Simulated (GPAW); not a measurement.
A run of GPAW 26.7.0 is set up as follows.

run.py

```python
import numpy as np
from ase.io import read
from gpaw import PW
from gpaw.dft import DFT
from gpaw.hubbard import aoom

atoms = read('POSCAR')
atoms.set_initial_magnetic_moments([-2.26, 0.0])

dft = DFT(atoms,
          mode=PW(600),
          xc='PBE',
          kpts={'size': (7, 7, 7), 'gamma': True},
          occupations={'name': 'methfessel-paxton', 'order': 0, 'width': 0.05},
          setups={'Ru': ':d,8.0'},
          nbands=23,
          convergence={'density': 0.0001, 'energy': 1e-05},
          symmetry={'point_group': False},
          random=True,
          maxiter=120,
          txt='gpaw.txt')
print(f'Energy: {dft.calculate_energy():.6f} eV')
print('Forces (eV/A):')
print(dft.calculate_forces().round(4))
print('Stress (eV/A^3):', dft.calculate_stress().round(6))
print('Moments:', dft.magmoms()[1][:, 2].round(3))
dft.write_converged()
dft.write_gpw_file('gs.gpw')
for a, l in {0: 2}.items():
    setup = dft.setups[a]
    for s, D_ii in enumerate(dft.density.D_asii[a]):
        n_mm = aoom(D_ii, l, setup.l_j, setup.n_j, setup.N0_q)[0]
        print(f'atom {a} spin {s} trace {n_mm.trace():.4f} eigenvalues', *np.linalg.eigvalsh(n_mm).round(3))
        np.savetxt(f'occupation-{a}-{s}.dat', n_mm, fmt='%8.4f')
```

The input POSCAR:

```
RuN
1.0
    0.0000000000      2.4474395000      2.4474395000
    2.4474395000      0.0000000000      2.4474395000
    2.4474395000      2.4474395000      0.0000000000
Ru N
1 1
Direct
    0.0000000000      0.0000000000      0.0000000000
    0.2500000000      0.2500000000      0.2500000000
```

Potentials or basis: GPAW PAW data sets (gpaw-data 1.2.1), pw.

Launch:

```bash
$ OMP_NUM_THREADS=1 python run.py
```

Predict the net moment.

-4.48 μB per cell.

Estimate the site moments.

Ru -4.07; N -0.14 μB.

Eigenvalues of the final occupation matrices:
| site | spin | trace | eigenvalues |
| --- | --- | --- | --- |
| atom 1  | 1 | 0.85 | 0.05 0.05 0.25 0.25 0.25 |
| atom 1  | 2 | 5.64 | 1.13 1.13 1.13 1.13 1.13 |

Caveat: the cutoff is short for stress and forces, so pressures can be off by a GPa or more. The state reached can hang on the start; a lower one may exist.

Timing: the GPAW run behind this (2 atoms in its input) took 6.8 min of wall time on one thread of Intel Xeon at 2.5 GHz (Skylake/Cascade Lake). The host was shared with other jobs, which can slow a run.
